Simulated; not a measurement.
The calculation used an electronic-structure code, DFT PBE, scalar-relativistic, plane waves, PAW. All cells share a 420 eV cutoff and Γ-centred k meshes spaced about 0.3 Å⁻¹ or finer (0.25 for metals, 2π included). No spin polarisation.

This relaxed Sc₄As₃ cell comes from a structure search over trial cells.

```cif
data_structure
_symmetry_space_group_name_H-M 'I-43d'
_symmetry_Int_Tables_number 220
_cell_length_a 8.1782
_cell_length_b 8.1782
_cell_length_c 8.1782
_cell_angle_alpha 90.000
_cell_angle_beta 90.000
_cell_angle_gamma 90.000
_cell_volume 546.98
loop_
_atom_site_label
_atom_site_type_symbol
_atom_site_symmetry_multiplicity
_atom_site_Wyckoff_symbol
_atom_site_fract_x
_atom_site_fract_y
_atom_site_fract_z
_atom_site_occupancy
Sc1 Sc 16 c 0.93021 0.43021 0.06979 1
As1 As 12 a 0.25000 0.37500 0.00000 1
```

Task: Is this structure dynamically stable?

Result: As far as tested, yes. The phonons at Γ show no imaginary mode. (Phonon run: 6×6×6 k mesh, Gaussian smearing of 0.10 eV.) After random moves of the atoms it relaxes back. Other q points weren't tested. The optical modes at Γ run from 110 to 245 cm⁻¹. Around Sc lie 3 As at 2.71 Å, 3 As at 2.95 Å and 3 Sc at 3.16 Å; As is surrounded by 4 Sc at 2.71 Å and 4 Sc at 2.95 Å.

Phonons of metals hang on the k mesh and the smearing.

Wall time of the runs, where recorded: PBE cell relaxation (14 atoms), 2.4 min on one thread; PBE phonon run, 8.6 min on 3 threads. They ran on Intel Xeon 6975P-C (Granite Rapids). This isn't a like-for-like benchmark. The hosts were shared with other jobs. The program was a development build.
